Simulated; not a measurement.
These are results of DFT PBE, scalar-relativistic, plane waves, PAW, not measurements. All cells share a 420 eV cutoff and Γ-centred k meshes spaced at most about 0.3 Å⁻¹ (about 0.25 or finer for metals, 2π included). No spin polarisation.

These are static total energies at zero pressure.

Two relaxed structures of Ti2GeS3:

A.

Space group P-6m2 (No. 187). a = 3.323 Å, b = 3.323 Å, c = 10.400 Å, α = 90.00°, β = 90.00°, γ = 120.00°
| atom | site | symmetry | x | y | z |
| --- | --- | --- | --- | --- | --- |
| Ti | 2g | 3m. | 0.0000 | 0.0000 | 0.3434 |
| Ge | 1a | -6m2 | 0.0000 | 0.0000 | 0.0000 |
| S | 2i | 3m. | 0.6667 | 0.3333 | 0.1987 |
| S | 1f | -6m2 | 0.6667 | 0.3333 | 0.5000 |

B.

Space group P6_3/mmc (No. 194). a = 3.308 Å, b = 3.308 Å, c = 22.898 Å, α = 90.00°, β = 90.00°, γ = 120.00°
```
atom  site  symmetry       x       y       z
  Ti    4f       3m.  0.6667  0.3333  0.6793
  Ge    2a      -3m.  0.0000  0.0000  0.0000
   S    2d      -6m2  0.3333  0.6667  0.7500
   S    4e       3m.  0.0000  0.0000  0.8844
```

Question: Which form is favoured at zero pressure, and by what margin per atom?

Answer: B is lower, by 36 meV/atom. A has Ti and Ge ordered on tungsten carbide sites, space group P-6m2 (No. 187), 16.6 Å³/atom and no gap on its mesh; B has space group P6_3/mmc (No. 194), 18.1 Å³/atom and no gap. Counting Ge or S atoms around Ti (for each partner element, those within 1.25 times its shortest distance or 1.15 times the sum of covalent radii, where it is the nearest in units of that sum or under 1.3; a plus sign parts groups by distance over the sum of covalent radii), A has Ti 6+1 and B has Ti 6. The lower one is the more open, so pressure narrows the difference. In A, Ti is surrounded by 6 S at 2.44–2.52 Å, 7 Ti at 3.26–3.32 Å and 1 Ge at 3.57 Å; around Ge lie 6 S at 2.82 Å, 6 Ge at 3.32 Å and 2 Ti at 3.57 Å; S on a site of symmetry 3m has 3 Ti at 2.44 Å and 3 Ge at 2.82 Å; 1 more site not described. In B, around Ti lie 6 S at 2.40–2.50 Å; Ge has 2 S at 2.65 Å and 6 Ge at 3.31 Å; around S on a site of symmetry -6m2 lie 6 Ti at 2.50 Å; 1 more site not described. Origin: A, invented; B, invented, then shaken at random and relaxed again.

Cells relaxed within their symmetry can be saddle points.
